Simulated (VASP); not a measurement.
# TiO (Pm-3m) in VASP: settings compared, part 2 of 2

VASP 6.6.1. The steps go on from the part before.

### 4 Single point, r2SCAN+U, collinear spin, ferromagnetic start

Contents of INCAR:

```
  ALGO = Normal
  EDIFF = 1E-7
  ENCUT = 520
  ISIF = 2
  ISMEAR = 0
  ISPIN = 2
  LASPH = True
  LCHARG = False
  LDAU = True
  LDAUJ = 0 0
  LDAUL = 2 -1
  LDAUPRINT = 1
  LDAUTYPE = 2
  LDAUU = 4 0
  LMAXMIX = 4
  LMIXTAU = True
  LORBIT = 11
  LREAL = False
  LWAVE = False
  MAGMOM = 1 0
  METAGGA = R2SCAN
  NELM = 80
  NUPDOWN = 0
  PREC = Accurate
  SIGMA = 0.05
```

Contents of KPOINTS:

```
k-points
0
Gamma
  7 7 7
```

Contents of POSCAR:

```
TiO
1.0
    2.7083400800      0.0000000000      0.0000000000
    0.0000000000      2.7083400800      0.0000000000
    0.0000000000      0.0000000000      2.7083400800
Ti O
1 1
Direct
    0.0000000000      0.0000000000      0.0000000000
    0.5000000000      0.5000000000      0.5000000000
```

Potentials or basis: VASP PAW PBE potentials, release 64 (Ti_sv, O).

The run is started by

```bash
> cat potpaw_PBE.64/Ti_sv/POTCAR potpaw_PBE.64/O/POTCAR > POTCAR
> mpirun -np 1 vasp_std > vasp.out
```

OUTCAR:

```text
EDIFF = 1E-7
   ENCUT = 520
   ISIF = 2
   ISMEAR = 0
   ISPIN = 2
   LASPH = True
   LORBIT = 11
   LREAL = False
   METAGGA = R2SCAN
   NELM = 80
   NUPDOWN = 0
   PREC = Accurate

 ion  position               nearest neighbor table
   1  0.000  0.000  0.000-   2 2.35   2 2.35   2 2.35   2 2.35   2 2.35   2 2.35   2 2.35   2 2.35

   2  0.500  0.500  0.500-   1 2.35   1 2.35   1 2.35   1 2.35   1 2.35   1 2.35   1 2.35   1 2.35

  LATTYP: Found a simple cubic cell.
 ALAT       =     2.7083400800

  Lattice vectors:

 A1 = (   2.7083400800,   0.0000000000,   0.0000000000)
 A2 = (   0.0000000000,   2.7083400800,   0.0000000000)
 A3 = (   0.0000000000,   0.0000000000,   2.7083400800)

Analysis of symmetry for initial positions (statically):
=====================================================================
 Subroutine PRICEL returns:
 Original cell was already a primitive cell.

 Routine SETGRP: Setting up the symmetry group for a
 simple cubic supercell.
[... 912 lines left out ...]
      9      14.0600      0.00000
     10      14.0600      0.00000
     11      14.8691      0.00000
     12      15.4781      0.00000
     13      15.4781      0.00000
     14      19.5808      0.00000

------------------------ aborting loop because EDIFF is reached ----------------------------------------

  FORCE on cell =-STRESS in cart. coord.  units (eV):
  Direction    XX          YY          ZZ          XY          YZ          ZX
  --------------------------------------------------------------------------------------
  -------------------------------------------------------------------------------------
  Total       -1.0806293     -1.0806293     -1.0806293      0.0000000     -0.0000000     -0.0000000
  in kB      -87.1520776    -87.1520776    -87.1520776      0.0000000     -0.0000000     -0.0000000
  external PRESSURE =     -87.1520776 kB  Pullay stress =       0.0000000 kB

 VOLUME and BASIS-vectors are now :
 -----------------------------------------------------------------------------
  energy-cutoff  :      520.00
  volume of cell :       19.87
      direct lattice vectors                 reciprocal lattice vectors
     2.708340080  0.000000000  0.000000000     0.369229849  0.000000000  0.000000000
     0.000000000  2.708340080  0.000000000     0.000000000  0.369229849  0.000000000
     0.000000000  0.000000000  2.708340080     0.000000000  0.000000000  0.369229849

 POSITION                                       TOTAL-FORCE (eV/Angst)
 -----------------------------------------------------------------------------------
      0.00000      0.00000      0.00000         0.000000      0.000000      0.000000
      1.35417      1.35417      1.35417         0.000000      0.000000      0.000000
 -----------------------------------------------------------------------------------
    total drift:                                0.000000      0.000000      0.000000

  FREE ENERGIE OF THE ION-ELECTRON SYSTEM (eV)
  ---------------------------------------------------
  free  energy   TOTEN  =       -20.6383915581 eV

  energy  without entropy=      -20.6348327757  energy(sigma->0) =      -20.63661217

 total charge

# of ion       s       p       d       tot
------------------------------------------
    1        2.137   6.098   1.988  10.223
    2        1.553   3.499   0.000   5.052
--------------------------------------------------
tot          3.690   9.597   1.988  15.275

 magnetization (x)

# of ion       s       p       d       tot
------------------------------------------
    1        0.000  -0.000  -0.000  -0.000
    2        0.000   0.000   0.000   0.000
--------------------------------------------------
tot          0.000   0.000  -0.000   0.000
```

OSZICAR:

```text
N       E                     dE             d eps       ncg     rms          rms(c)
DAV:   1     0.161388824232E+03    0.16139E+03   -0.95422E+03  1120   0.157E+03
DAV:   2    -0.159573867470E+02   -0.17735E+03   -0.17036E+03  1244   0.425E+02
DAV:   3    -0.273904325411E+02   -0.11433E+02   -0.11180E+02  1504   0.109E+02
DAV:   4    -0.277907874551E+02   -0.40035E+00   -0.37599E+00  1264   0.180E+01
[... 10 lines left out ...]
DAV:  15    -0.206383897762E+02   -0.18772E-04   -0.25049E-05  1156   0.534E-02    0.642E-03
DAV:  16    -0.206383905459E+02   -0.76970E-06   -0.66620E-07  1360   0.992E-03    0.513E-03
DAV:  17    -0.206383913783E+02   -0.83244E-06   -0.10402E-06  1500   0.127E-02    0.173E-03
DAV:  18    -0.206383915004E+02   -0.12206E-06   -0.31076E-08   776   0.220E-03    0.934E-04
DAV:  19    -0.206383915581E+02   -0.57724E-07   -0.19840E-08   578   0.169E-03
   1 F= -.20638392E+02 E0= -.20636612E+02  d E =-.355878E-02  mag=    -0.0000
```

What came out:

```yaml
Free_energy: -20.6384 eV
Pressure: -8.7 GPa
Net_moment: 0.00 μB per cell
Valence_electrons_inside_the_program's_atomic_spheres: Ti 10.22; O 5.05
```

Eigenvalues of the final occupation matrices:
| site | spin | trace | eigenvalues |
| --- | --- | --- | --- |
| site 1 d | 1 | 1.01 | 0.06 0.06 0.06 0.41 0.41 |
| site 1 d | 2 | 1.01 | 0.06 0.06 0.06 0.41 0.41 |

Caveat: the PAW data sets were made with another functional, which shifts forces and pressure a little; the total moment is fixed, so each spin has its own Fermi level. The state reached can hang on the start; a lower one may exist.

### 5 Single point, LDA+U, collinear spin, ferromagnetic start

Contents of INCAR:

```
SYSTEM = TiO
PREC = Accurate ; ENCUT = 520
EDIFF = 1E-6 ; ISMEAR = 0
SIGMA = 0.05 ; LREAL = .FALSE.
LASPH = .TRUE. ; NELM = 100
ALGO = Fast ; ISIF = 2
LWAVE = .FALSE. ; LCHARG = .FALSE.
ISPIN = 2 ; MAGMOM = 1 0
LORBIT = 11 ; LMAXMIX = 4
LDAU = .TRUE. ; LDAUTYPE = 2
LDAUL = 2 -1 ; LDAUU = 2 0
LDAUJ = 0 0 ; LDAUPRINT = 1
GGA = CA
```

Contents of KPOINTS:

```
Automatic mesh
0
G
  7 7 7
  0 0 0
```

POSCAR is that of step 4.

Potentials or basis: VASP PAW LDA potentials, release 64 (Ti_sv, O).

The run is started by

```bash
> cat potpaw_LDA.64/Ti_sv/POTCAR potpaw_LDA.64/O/POTCAR > POTCAR
> mpirun -np 1 vasp_std > vasp.out
```

OUTCAR:

```text
SYSTEM = TiO
   PREC = Accurate
   ENCUT = 520
   EDIFF = 1E-6
   ISMEAR = 0
   LREAL = .FALSE.
   LASPH = .TRUE.
   NELM = 100
   ISIF = 2
   ISPIN = 2
   LORBIT = 11
   GGA = CA

 ion  position               nearest neighbor table
   1  0.000  0.000  0.000-   2 2.35   2 2.35   2 2.35   2 2.35   2 2.35   2 2.35   2 2.35   2 2.35

   2  0.500  0.500  0.500-   1 2.35   1 2.35   1 2.35   1 2.35   1 2.35   1 2.35   1 2.35   1 2.35

  LATTYP: Found a simple cubic cell.
 ALAT       =     2.7083400800

  Lattice vectors:

 A1 = (   2.7083400800,   0.0000000000,   0.0000000000)
 A2 = (   0.0000000000,   2.7083400800,   0.0000000000)
 A3 = (   0.0000000000,   0.0000000000,   2.7083400800)

Analysis of symmetry for initial positions (statically):
=====================================================================
 Subroutine PRICEL returns:
 Original cell was already a primitive cell.

 Routine SETGRP: Setting up the symmetry group for a
 simple cubic supercell.

 Subroutine GETGRP returns: Found 48 space group operations
 (whereof 48 operations were pure point group operations)
[... 902 lines left out ...]
     12      14.2843      0.00000
     13      14.2843      0.00000
     14      18.6784      0.00000

------------------------ aborting loop because EDIFF is reached ----------------------------------------

  FORCE on cell =-STRESS in cart. coord.  units (eV):
  Direction    XX          YY          ZZ          XY          YZ          ZX
  --------------------------------------------------------------------------------------
  -------------------------------------------------------------------------------------
  Total       -2.8996610     -2.8996610     -2.8996610     -0.0000000     -0.0000000      0.0000000
  in kB     -233.8558379   -233.8558379   -233.8558379     -0.0000000     -0.0000000      0.0000000
  external PRESSURE =    -233.8558379 kB  Pullay stress =       0.0000000 kB

 VOLUME and BASIS-vectors are now :
 -----------------------------------------------------------------------------
  energy-cutoff  :      520.00
  volume of cell :       19.87
      direct lattice vectors                 reciprocal lattice vectors
     2.708340080  0.000000000  0.000000000     0.369229849  0.000000000  0.000000000
     0.000000000  2.708340080  0.000000000     0.000000000  0.369229849  0.000000000
     0.000000000  0.000000000  2.708340080     0.000000000  0.000000000  0.369229849

 POSITION                                       TOTAL-FORCE (eV/Angst)
 -----------------------------------------------------------------------------------
      0.00000      0.00000      0.00000         0.000000      0.000000      0.000000
      1.35417      1.35417      1.35417         0.000000      0.000000      0.000000
 -----------------------------------------------------------------------------------
    total drift:                                0.000000      0.000000      0.000000

  FREE ENERGIE OF THE ION-ELECTRON SYSTEM (eV)
  ---------------------------------------------------
  free  energy   TOTEN  =       -17.0495474251 eV

  energy  without entropy=      -17.0477503949  energy(sigma->0) =      -17.04864891

 total charge

# of ion       s       p       d       tot
------------------------------------------
    1        2.144   6.099   2.051  10.295
    2        1.537   3.422   0.000   4.959
--------------------------------------------------
tot          3.681   9.522   2.051  15.254

 magnetization (x)

# of ion       s       p       d       tot
------------------------------------------
    1       -0.000   0.003   0.136   0.139
    2        0.001   0.011   0.000   0.012
--------------------------------------------------
tot          0.001   0.014   0.136   0.151
```

OSZICAR:

```text
N       E                     dE             d eps       ncg     rms          rms(c)
DAV:   1     0.160382241975E+03    0.16038E+03   -0.93874E+03  1120   0.153E+03
DAV:   2    -0.900712070963E+01   -0.16939E+03   -0.16271E+03  1236   0.409E+02
[... 14 lines left out ...]
RMM:  17    -0.170495370984E+02   -0.82052E-05   -0.71270E-05  1229   0.460E-02    0.482E-03
RMM:  18    -0.170495416201E+02   -0.45217E-05   -0.37858E-05  1103   0.338E-02    0.510E-03
RMM:  19    -0.170495442588E+02   -0.26387E-05   -0.24669E-05  1475   0.337E-02    0.370E-03
RMM:  20    -0.170495456689E+02   -0.14101E-05   -0.14655E-05  1038   0.234E-02    0.139E-03
RMM:  21    -0.170495467315E+02   -0.10627E-05   -0.91316E-06   823   0.167E-02    0.105E-03
RMM:  22    -0.170495474251E+02   -0.69351E-06   -0.58917E-06   799   0.139E-02
   1 F= -.17049547E+02 E0= -.17048649E+02  d E =-.179703E-02  mag=     0.1701
```

Results:

```
Free energy                                           : -17.0495 eV
Pressure                                              : -23.4 GPa
Band gap on the k mesh                                : none (metal or under the smearing width)
Net moment                                            : 0.17 μB per cell
Site moments                                          : Ti +0.14; O +0.01 μB
Valence electrons inside the program's atomic spheres : Ti 10.29; O 4.96
```

Levels at points of the mesh, in eV from the Fermi level:
Spin up:
```csv
k point,band 5,band 6,band 7,band 8,band 9,band 10,band 11,band 12,band 13,band 14
"(0.00, 0.00, 0.00)",-21.41,-4.74,-4.74,-4.74,-3.17,-3.17,1.00,2.34,2.34,2.34
```
Spin down:
| k point | band 5 | band 6 | band 7 | band 8 | band 9 | band 10 | band 11 | band 12 | band 13 | band 14 |
| --- | --- | --- | --- | --- | --- | --- | --- | --- | --- | --- |
| (0.00, 0.00, 0.00) | -21.38 | -4.71 | -4.71 | -4.71 | -2.94 | -2.94 | 1.08 | 2.44 | 2.44 | 2.44 |

Eigenvalues of the final occupation matrices:
| site | spin | trace | eigenvalues |
| --- | --- | --- | --- |
| site 1 d | 1 | 1.11 | 0.08 0.08 0.08 0.44 0.44 |
| site 1 d | 2 | 0.97 | 0.07 0.07 0.07 0.38 0.38 |

### 6 Summary

```csv
level,potentials or basis,spin,U,fixed moment (μB),gap on the mesh (eV),pressure (GPa),moment (μB)
r2SCAN+U,"VASP PAW PBE potentials, release 64 (Ti_sv, O)","collinear, zero start",Ti d U = 4 eV,-,none,-8.5,0.22
r2SCAN+U,"VASP PAW PBE potentials, release 64 (Ti_sv, O)","collinear, random start",Ti d U = 4 eV,-,none,-8.5,0.22
r2SCAN+U,"VASP PAW PBE potentials, release 64 (Ti_sv, O)","collinear, ferromagnetic start",Ti d U = 4 eV,0,-,-8.7,0.00
LDA+U,"VASP PAW LDA potentials, release 64 (Ti_sv, O)","collinear, ferromagnetic start",Ti d U = 2 eV,-,none,-23.4,0.17
```

Alike in all rows: task single point; cell as given; k mesh 7 × 7 × 7; cutoff (eV) 520; smearing gaussian 0.05 eV.

Caveats: the PAW data sets were made with another functional, which shifts forces and pressure a little (some runs); the total moment is fixed, so each spin has its own Fermi level (some runs).

Absolute energies hang on the potentials; compare differences alone.
